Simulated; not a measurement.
# RhN (F-43m): single point with LDA+U

Aim: the single point of RhN with LDA+U.

All numbers are computed with an electronic-structure code; they aren't measurements. Logs are shortened: lines on timing, memory, paths and dates and some standing lists are left out, and cuts for length are marked.

## (1) The cell of the first run

It takes space group F-43m (No. 216, cubic). The conventional cell has a = 4.862 Å, b = 4.862 Å, c = 4.862 Å, α = 90.00°, β = 90.00°, γ = 90.00°. Rh (site symmetry -43m) is surrounded by 4 N at 2.11 Å. N (site symmetry -43m) has 4 Rh at 2.11 Å as nearest neighbours.

The cell comes from a database or a generator and needn't be the stable form of this composition.

## (2) Single point, LDA+U, collinear spin, antiferromagnetic start (another cell of the same crystal, with 4 atoms)

Contents of input.yaml:

```yaml
crystal:
  lattice:
    - [0.0, 2.43105039, 2.43105039]
    - [2.43105039, 0.0, 2.43105039]
    - [4.86210078, 4.86210078, 0.0]
  atoms:
    - { symbol: Rh, position: [0.0, 0.0, 0.0], spin: 0.6 }
    - { symbol: Rh, position: [0.0, 0.0, 0.5], spin: -0.6 }
    - { symbol: "N", position: [0.25, 0.25, 0.125] }
    - { symbol: "N", position: [0.25, 0.25, 0.625] }
hamiltonian:
  xc: lda
  pseudopotentials: { kind: paw }
  hubbard: { sites: [{ species: Rh, l: d, u_eff: 6.0 }] }
magnetization:
  spin_polarized: true
kpoints:
  mp_grid: { grid: [7, 7, 7] }
scf:
  occupations: { method: gaussian, width: 0.05 }
output:
  forces: true
  stress: true
  eigenvalues: true
```

Potentials or basis: built-in PAW.

Command:

```sh
dft run input.yaml --threads 2 --pin off --max-ram 5632MiB --backend cpu --events-out ev --progress --plain --runs-dir out
```

Log:

```text
Warning: RAYON_NUM_THREADS=2 ignored (pool sized by the plan → 2); use --threads N
Rh: projections on atomic orbitals take those of the free atom [Ar 3d10] 4s2 4p6 4d8 5s1, of charge +0.00 (hamiltonian.pseudopotentials.projection_atoms); the dataset's partial waves leave at most 8.9e-6 of an orbital's norm unspanned inside its sphere
N: projections on atomic orbitals take those of the free atom [He] 2s2 2p3, of charge +0.00 (hamiltonian.pseudopotentials.projection_atoms); the dataset's partial waves leave at most 9.3e-9 of an orbital's norm unspanned inside its sphere
Engine: dft, x86_64-unknown-linux-gnu
Pseudopotentials: kind: paw
Pseudopotential: Rh, paw, valence charge 17, recommended cutoff 420 eV (normal), Rh.paw
Pseudopotential: N, paw, valence charge 5, recommended cutoff 420 eV (normal), N.paw
Functional definition: SPW92
  exchange = slater_x
  correlation = pw_c
Crystal: 4 atoms, lattice volume = 57.470 Å³
Basis set: ecut = 420 eV, 1105 PW (Γ)
Bands: 28, of which v1, the nominal top of the filled ones, is band 22 counted from 1 (21 counted from 0)
Symmetry: 6 space group operations
Space group: R3m (ITA 160), of the structure as read, at distance tolerance 3.9e-5 Å
Magnetic group: BNS 160.68 (UNI 1298), of the structure as read, at distance tolerance 3.9e-5 Å
k-points: 44 of 343 (time reversal used)
Non-local potential: Rh, projectors of the file, l = 0: 3, l = 1: 2, l = 2: 2, l = 3: 1
Non-local potential: N, projectors of the file, l = 0: 2, l = 1: 2, l = 2: 1
PAW form: soft (Blöchl's): semilocal exchange-correlation on the pseudo side does not see the compensation charge
PAW frozen core: Rh, regenerated for the run's functional, and the local potential with it (the file was generated under x = pbe(κ = 0.804, μ = 0.2195149727645171), c = pbe(β = 0.06672455060314922))
PAW frozen core: N, regenerated for the run's functional, and the local potential with it (the file was generated under x = pbe(κ = 0.804, μ = 0.2195149727645171), c = pbe(β = 0.06672455060314922))
PAW one-centre angular grid: Rh, 590 points (default); XC on 64 Gauss nodes
PAW one-centre angular grid: N, 110 points (default); XC on 64 Gauss nodes
Initial density: superposition of atomic densities (chi_scale 0.1, normalization cell, long waves kept (reshape's long-wave potential 0.00 eV rms))
Starting moments: Σ|m| = 1.2 μB on 2 of 4 sites
Starting magnetic order: antiferromagnet; a translation exchanges its spin sublattices: spin-degenerate at every k-point
Initial wavefunctions: pseudopotential atomic-orbital guess
Functional: x = slater, c = lda
iter 1 solved again at ethr=1.62e-3 eV; its pass at ethr=3.10e-3 eV (dr2=7.11e-1 eV) is discarded
SCF iter   1: F=—  HF=-13292.017313 eV  |F-HF|=—  |Δ(HF+E_count)|=         —  Δρ=2.94e-2 (↑2.94e-2 ↓2.94e-2)  dr2=7.18e-1  dr2_m=4.57e-2  M=0.000 μB ∫|m|=1.075 μB  β_m=0.30  ethr=1.62e-3  ⟨swp⟩=1.0  Hψ=5987  notcnv=0
preconditioner: auto → Kerker (q_TF=auto, 2.610 Å⁻¹)  [metal: Δε(μ)=0.009 eV  Ē_g=8.198 eV  σ=0.050 eV  W_gap=0.11  n_scr=22 (ndim 8)  ℏωp=25.9 eV  f_vac=0.000  D(μ)=2.79/eV (n_scr^D=28)]
spin=Collinear: Kerker preconditioning applied to the charge; magnetization (m = ρ↑ − ρ↓) channel mixes plain (no charge-response kernel on spin).
SCF iter   2: F=—  HF=-13292.233520 eV  |F-HF|=—  |Δ(HF+E_count)|=   2.16e-1  Δρ=2.33e-2 (↑2.33e-2 ↓2.33e-2)  dr2=3.33e-1  dr2_m=3.28e-2  M=0.000 μB ∫|m|=1.042 μB  β_m=0.30  ethr=1.62e-3  ⟨swp⟩=2.0  Hψ=1436  notcnv=0
SCF iter   3: F=—  HF=-13292.357395 eV  |F-HF|=—  |Δ(HF+E_count)|=   1.24e-1  Δρ=1.01e-2 (↑1.01e-2 ↓1.01e-2)  dr2=7.43e-2  dr2_m=2.41e-2  M=0.000 μB ∫|m|=0.994 μB  β_m=0.30  ethr=7.57e-4  ⟨swp⟩=3.0  Hψ=2291  notcnv=0  defer=48
SCF iter   4: F=—  HF=-13292.481294 eV  |F-HF|=—  |Δ(HF+E_count)|=   1.24e-1  Δρ=1.10e-2 (↑1.10e-2 ↓1.10e-2)  dr2=1.78e-1  dr2_m=1.31e-2  M=0.000 μB ∫|m|=1.058 μB  β_m=0.30  ethr=1.69e-4  ⟨swp⟩=2.0  Hψ=1979  notcnv=0  defer=48
SCF iter   5: F=—  HF=-13292.545498 eV  |F-HF|=—  |Δ(HF+E_count)|=   6.42e-2  Δρ=7.23e-3 (↑7.23e-3 ↓7.23e-3)  dr2=7.06e-2  dr2_m=8.52e-3  M=0.000 μB ∫|m|=1.075 μB  β_m=0.30  ethr=1.69e-4  ⟨swp⟩=2.0  Hψ=1394  notcnv=0  defer=48
SCF iter   6: F=—  HF=-13292.596788 eV  |F-HF|=—  |Δ(HF+E_count)|=   5.13e-2  Δρ=7.38e-3 (↑7.38e-3 ↓7.38e-3)  dr2=9.96e-2  dr2_m=5.97e-3  M=0.000 μB ∫|m|=1.033 μB  β_m=0.30  ethr=1.60e-4  ⟨swp⟩=2.8  Hψ=2360  notcnv=0  defer=46
[... 34 lines left out ...]
Initial wavefunctions: those read from a saved state, or passed on in memory by an earlier step or the calling program
the translation (0, 0, 0.5) carries every atom to within crystal.symmetry.tolerance of an atom of its element with the starting moment reversed, but both spin channels are solved: the run starts from a saved state that isn't shown to keep it, or this solve from the single point that its walk made first
iter 1 solved again at ethr=1.26e-11 eV; its pass at ethr=2.27e-6 eV (dr2=5.56e-9 eV) is discarded
SCF iter   1: F=—  HF=-13292.773412 eV  |F-HF|=—  |Δ(HF+E_count)|=         —  Δρ=2.91e-6 (↑2.91e-6 ↓2.91e-6)  dr2=5.56e-9  dr2_m=2.98e-9  M=-0.000 μB ∫|m|=2.906 μB  ethr=1.26e-11  ⟨swp⟩=1.0  Hψ=11786  notcnv=0
preconditioner: auto → Kerker (q_TF=auto, 2.610 Å⁻¹)  [metal: Δε(μ)=0.012 eV  Ē_g=8.620 eV  σ=0.050 eV  W_gap=0.13  n_scr=22 (ndim 8)  ℏωp=25.9 eV  f_vac=0.016  D(μ)=2.82/eV (n_scr^D=28)]
spin=Collinear: Kerker preconditioning applied to the charge; magnetization (m = ρ↑ − ρ↓) channel mixes plain (no charge-response kernel on spin).
SCF iter   2: F=—  HF=-13292.773626 eV  |F-HF|=—  |Δ(HF+E_count)|=   2.14e-4  Δρ=1.01e-3 (↑1.01e-3 ↓9.64e-4)  dr2=5.00e-3  dr2_m=1.13e-4  M=-0.057 μB ∫|m|=2.902 μB  ethr=2.27e-6  ⟨swp⟩=1.0  Hψ=8292  notcnv=0
SCF iter   3: F=—  HF=-13292.773409 eV  |F-HF|=—  |Δ(HF+E_count)|=   2.17e-4  Δρ=8.76e-5 (↑8.76e-5 ↓8.76e-5)  dr2=2.50e-5  dr2_m=1.60e-6  M=-0.008 μB ∫|m|=2.907 μB  ethr=2.27e-6  ⟨swp⟩=1.0  Hψ=5280  notcnv=0
SCF iter   4: F=—  HF=-13292.773412 eV  |F-HF|=—  |Δ(HF+E_count)|=   2.95e-6  Δρ=3.80e-6 (↑3.80e-6 ↓3.45e-6)  dr2=3.37e-8  dr2_m=4.93e-10  M=-0.000 μB ∫|m|=2.906 μB  ethr=2.27e-10  ⟨swp⟩=1.0  Hψ=5280  notcnv=0
SCF iter   5: F=-13292.773412 eV  HF=-13292.773412 eV  |F-HF|=9.82e-11  |Δ(HF+E_count)|=   3.79e-9  Δρ=2.09e-7 (↑2.09e-7 ↓1.92e-7)  dr2=1.16e-10  dr2_m=2.16e-12  M=-0.000 μB ∫|m|=2.906 μB  ethr=8.71e-11  ⟨swp⟩=1.0  Hψ=5281  notcnv=0
an SCF along what the orbitals of the run's state read of its open shells (or to have them read: on a GPU, or by another smearing), with the run's symmetry operations kept and the antiferromagnet's anti-translation given up, reached no lower state that the run goes on to. This is no proof of a minimum
WARN: an SCF from ferromagnetic starting moments (-1.14, -1.14, 0.00, 0.00 Bohr magnetons, atom by atom) was not made, by what the run has read of turns of its moments that order reads lower: the deck asks for what bars it, or types moments that do (magnetization.spin_polarized, in the input reference, names some of the keys), or the run goes by scf.lower_state_search: light, the default, which as a rule tries one only behind a close that has lost an order of both signs, or on which an open d or half-filled 4f shell of a PAW file has lost a moment that was set nearer to Hund's than to what is left; or, under a Hubbard U, one that names an f shell that the input leaves bare beside given moments, or a larger moment for a shell of low spin that is given one. standard, with a start from the atoms, tries one behind each close (in a relaxation, ahead of its steps or at their end). To set out from that order, type those moments (crystal.atoms[].spin; where shells were raised to Hund's moment, beside crystal.symmetry.detect: false) under scf.lower_state_search: light. The bands of the close that named these starting moments, or of the one ahead of a search that led to it (under cold or Methfessel-Paxton smearing those of the Gaussian ahead of it) read a cost of -237.63 meV for the turn to them, carried on from a small turn (-237.63 by the pairs of d shells alone)
SCF converged after 34 iterations
Magnetization: 0.0000 μB (22.0000 up, 22.0000 down)
Absolute magnetization: 2.9007 μB (∫|ρ↑−ρ↓|, with the PAW one-centre terms)
Spin contamination: 1.1929 ħ² per cell (⟨S²⟩ above its minimum at these occupations)
Per-site moments (μB) at R_I (Å): [(0.9695201680663059, 0.8684574506932776), (-0.9695201680663058, 0.8684574506932776), (-0.19748219905662986, 0.8684574506932776), (0.19748219905662995, 0.8684574506932776)]
Free energy (F): -13292.773412 eV
Harris-Foulkes:  -13292.773412 eV  (|F-HF|=1.42e-9)
Internal energy: -13292.769883 eV  (E = F + TS)
E sigma→0 (E₀):  -13292.771647 eV
Entropy (-TS):   -0.003529 eV (-0.882 meV/atom)
Fermi energy:    11.186843 eV
--- Per-component energies (eV) ---
  E_band       = -524.087771
  E_kinetic    = 1385.995002
  E_local      = -4839.685297  (includes V_loc(G=0)·N_el)
  E_nonlocal   = 820.847648
  E_hartree    = 1712.272078
  E_xc         = -549.650568
  E_vxc        = -694.543207  (∫ρ·V_xc dr)
  E_hubbard    = 7.439598  (on-site DFT+U / exact-exchange correction)
  E_vhub       = -32.099261  (the Hubbard potential's part of the band-sum identity)
  E_paw        = -7163.969681  (= ΣΔE_a)
  E_vpaw       = -589.146424  (= ΣTr[D̂ρ^β])
  E_aug_tail   = 0.001730  (compensation charges beyond the density's cutoff)
  E_ewald      = -4667.425444
  E_core_change = 1.405052  (= ΣΔE_core)
  E_smearing   = -0.003529  (= −TS)
  E_closure    = -0.000000  (closes the sum)
  Σ components = -13292.773412   (vs F -13292.773412, Δ=0.00e0)
--- Forces (eV/Å), atoms counted from 1 ---
  atom   1  Rh    -0.15688849    -0.15688849     0.15688849
  atom   2  Rh    -0.15688849    -0.15688849     0.15688849
  atom   3  N      0.15688985     0.15688985    -0.15688985
  atom   4  N      0.15688985     0.15688985    -0.15688985
  max |Σ_I F_I| component: 2.72e-6 eV/Å
--- Stress (GPa, compression-positive) ---
      -26.318256      -0.238593       0.238593
       -0.238593     -26.318256       0.238593
        0.238593       0.238593     -26.318256
  P = ⅓ Tr σ = -26.3183 GPa (-263.183 kbar)
--- Band table (eV; the first three rows and the last of 88) ---
  k-point 0 ↑: bands = ["-67.2067", "-66.3570", "-35.1848", "-35.1848", "-35.1370", "-34.3188", "-34.3188", "-34.2665", "-3.5307", "-2.9215", "4.7767", "4.7767", "5.0797", "5.9078", "5.9078", "6.3145", "7.0838", "7.0838", "8.3037", "8.3037", "9.5331", "12.6269", "12.6269", "12.8947", "14.1528", "14.5374", "14.5374", "17.4877"]
  k-point 1 ↑: bands = ["-67.2066", "-66.3569", "-35.1848", "-35.1848", "-35.1369", "-34.3188", "-34.3188", "-34.2667", "-3.5020", "-2.9421", "4.7870", "4.7870", "5.0140", "5.9331", "5.9331", "6.2071", "7.0696", "7.0696", "8.2325", "8.2325", "9.8244", "12.7111", "12.7111", "13.0171", "14.0741", "14.5150", "14.5150", "17.2236"]
  k-point 2 ↑: bands = ["-67.2065", "-66.3565", "-35.1848", "-35.1848", "-35.1365", "-34.3188", "-34.3188", "-34.2672", "-3.4270", "-2.9984", "4.8104", "4.8104", "4.8684", "5.9945", "5.9945", "6.0128", "7.0374", "7.0374", "8.0729", "8.0729", "10.5069", "12.9041", "12.9041", "13.0848", "14.1322", "14.4555", "14.4555", "16.5449"]
  k-point 43 ↓: bands = ["-67.2032", "-66.3537", "-35.2218", "-35.2091", "-35.1309", "-34.3575", "-34.3434", "-34.2623", "-2.8407", "-2.7451", "4.6850", "5.0742", "5.5970", "6.0830", "6.2839", "6.9770", "7.3459", "7.6671", "8.4514", "8.8975", "9.4650", "9.9161", "10.7344", "11.9103", "12.3505", "12.9198", "18.7333", "19.9064"]
Occupation matrices written to <dir>
```

Run time: 28 s. Hardware: 2 threads of Intel Xeon Platinum 8259CL at 2.50GHz (Skylake/Cascade Lake), shared host; peak memory 0.73 GiB.

What came out:

| Item | Value |
| --- | --- |
| Free energy | -13292.7734 eV |
| Pressure | -26.3 GPa |
| Band gap on the k mesh | none (metal or under the smearing width) |
| Net moment | 0.00 μB per cell |
| Absolute moment | 2.90 μB per cell |
| Site moments | Rh +0.97, -0.97; N -0.20, +0.20 μB |

Eigenvalues of the final occupation matrices:
| site | spin | trace | eigenvalues |
| --- | --- | --- | --- |
| site 1 | 1 | 4.51 | 0.85 0.85 0.87 0.97 0.97 |
| site 1 | 2 | 3.32 | 0.42 0.42 0.56 0.96 0.96 |
| site 2 | 1 | 3.32 | 0.42 0.42 0.56 0.96 0.96 |
| site 2 | 2 | 4.51 | 0.85 0.85 0.87 0.97 0.97 |

Caveat: the magnetic or orbital state may not be the lowest; the pressure holds a Pulay correction of +0.5 GPa for the finite cutoff; the PAW data sets come from PBE, with cores solved anew for the run's functional, which leaves a small shift of forces and pressure. The state reached can hang on the start; a lower one may exist.
